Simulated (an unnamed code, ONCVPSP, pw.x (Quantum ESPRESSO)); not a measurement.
## Hf (Z = 72): does the ONCV potential hold in the solid?

hafnium (Hf), optimised norm-conserving Vanderbilt (ONCV), made with ONCVPSP 4.0.1.1 (patched build) (PBE, scalar-relativistic). Core [Kr] 4d10 4f14, reference 5s2 5p6 5d2 6s1.5 (charge +0.5). Waves: 5s+6s: rc 2.10 bohr, ncon 4, nbas 7, qcut 4.4 1/bohr, 2 projectors; 5p: rc 1.70 bohr, ncon 4, nbas 8, qcut 7.1 1/bohr, 2 projectors, debl 3.3 Ha; 5d: rc 2.10 bohr, ncon 4, nbas 7, qcut 4.7 1/bohr, 3 projectors, debl 2.9 Ha. Local part: polynomial inside 1.70 bohr (lpopt 3, dvloc0 0 Ha). Core correction: Teter function, fcfact 3, rcfact 1.7.

Crystal test: bcc Hf in pw.x 7.5, no spin, 13³ k-points, Fermi–Dirac smearing 0.01 Ry, cutoffs 75/300 Ry. The reference is all-electron LAPW (unnamed code) with the same functional, mesh and smearing; V0 and B0 come from Birch–Murnaghan fits to the pressures at five volumes. Errors are pseudo minus all-electron; Δ is the rms difference of the E(V) curves that follow from these fits, minima aligned, over ±6 % about the mean V0. Mesh and smearing are coarse, so the numbers serve the comparison and aren't converged zero-temperature values; the lattice is a test structure that the element need not adopt.

All-electron: a0 = 3.553 Å (V0 = 22.42 Å³/atom), B0 = 98.4 GPa.

**Question.** How far does the potential miss the all-electron equation of state?

**Answer.** mean pressure error (GPa): -1.01; a0 (Å): 3.541; a0 error (%): -0.34; B0 error (%): +0.8; Δ (meV/atom): 4.9.

```csv
V (Å³/atom),P all-electron (GPa),P pseudo (GPa)
21.255,5.72,4.59
21.815,2.83,1.76
22.374,0.21,-0.79
22.933,-2.14,-3.09
23.493,-4.26,-5.15
```

**Question.** At the middle volume, how do free energy and pressure move when the wave cutoff is lowered (ecutrho kept at four times it)?

**Answer.**

```tsv
cutoff (Ry)	shift of F (meV/atom)	shift of P (GPa)
34	+266.4	-7.91
45	+23.1	-0.99
60	+6.3	-0.04
```

Input at the middle volume:

```
&control
  calculation='scf', prefix='x', pseudo_dir='./', outdir='./tmp', tstress=.true., disk_io='low'
/
&system
  ibrav=0, nat=1, ntyp=1, ecutwfc=75, ecutrho=300, nbnd=14,
  occupations='smearing', smearing='fd', degauss=0.01
/
&electrons
  conv_thr=1e-09, mixing_beta=0.4, electron_maxstep=70
/
ATOMIC_SPECIES
Hf 1.0 Hf.UPF
CELL_PARAMETERS angstrom
  -1.77512067 1.77512067 1.77512067
  1.77512067 -1.77512067 1.77512067
  1.77512067 1.77512067 -1.77512067
ATOMIC_POSITIONS crystal
Hf 0.0000 0.0000 0.0000
K_POINTS automatic
13 13 13 0 0 0
```

```bash
pw.x < Hf.scf.in > Hf.scf.out
```

Lines of the output:

```
Message from routine setup:
     using ibrav=0 with symmetry is DISCOURAGED, use correct ibrav instead
     lattice parameter (alat)  =       5.8102  a.u.
     unit-cell volume          =     150.9872 (a.u.)^3
     number of electrons       =        12.00
     number of Kohn-Sham states=           14
     kinetic-energy cutoff     =      75.0000  Ry
     charge density cutoff     =     300.0000  Ry
     scf convergence threshold =      1.0E-09
     Exchange-correlation= PBE
     number of k points=    84  Fermi-Dirac smearing, width (Ry)=  0.0100
     iteration #  1     ecut=    75.00 Ry     beta= 0.40
     total energy              =    -111.81133105 Ry
     estimated scf accuracy    <       0.19714351 Ry
     iteration #  2     ecut=    75.00 Ry     beta= 0.40
     total energy              =    -111.80588243 Ry
     estimated scf accuracy    <       0.02925337 Ry
     iteration #  3     ecut=    75.00 Ry     beta= 0.40
     total energy              =    -111.81192491 Ry
     estimated scf accuracy    <       0.00032859 Ry
     iteration #  4     ecut=    75.00 Ry     beta= 0.40
     total energy              =    -111.81191736 Ry
     estimated scf accuracy    <       0.00015830 Ry
     iteration #  5     ecut=    75.00 Ry     beta= 0.40
     total energy              =    -111.81195808 Ry
     estimated scf accuracy    <       0.00000524 Ry
     iteration #  6     ecut=    75.00 Ry     beta= 0.40
     total energy              =    -111.81195913 Ry
     estimated scf accuracy    <       0.00000010 Ry
     iteration #  7     ecut=    75.00 Ry     beta= 0.40
     total energy              =    -111.81195914 Ry
     estimated scf accuracy    <          2.1E-09 Ry
     iteration #  8     ecut=    75.00 Ry     beta= 0.40
     the Fermi energy is    14.1673 ev
!    total energy              =    -111.81195914 Ry
     estimated scf accuracy    <          7.7E-10 Ry
     smearing contrib. (-TS)   =      -0.00883419 Ry
     The total energy is F=E-TS. E is the sum of the following terms:
     one-electron contribution =     -21.04590445 Ry
     hartree contribution      =      14.66709144 Ry
     xc contribution           =     -27.31268854 Ry
     ewald contribution        =     -78.11162341 Ry
     convergence has been achieved in   8 iterations
          total   stress  (Ry/bohr**3)                   (kbar)     P=       -7.87
```

The run at the middle volume (84 k-points, 8 iterations) took about 21 s on one core of a shared host (Neoverse-V2, 96 threads, 742 GiB, load 58).
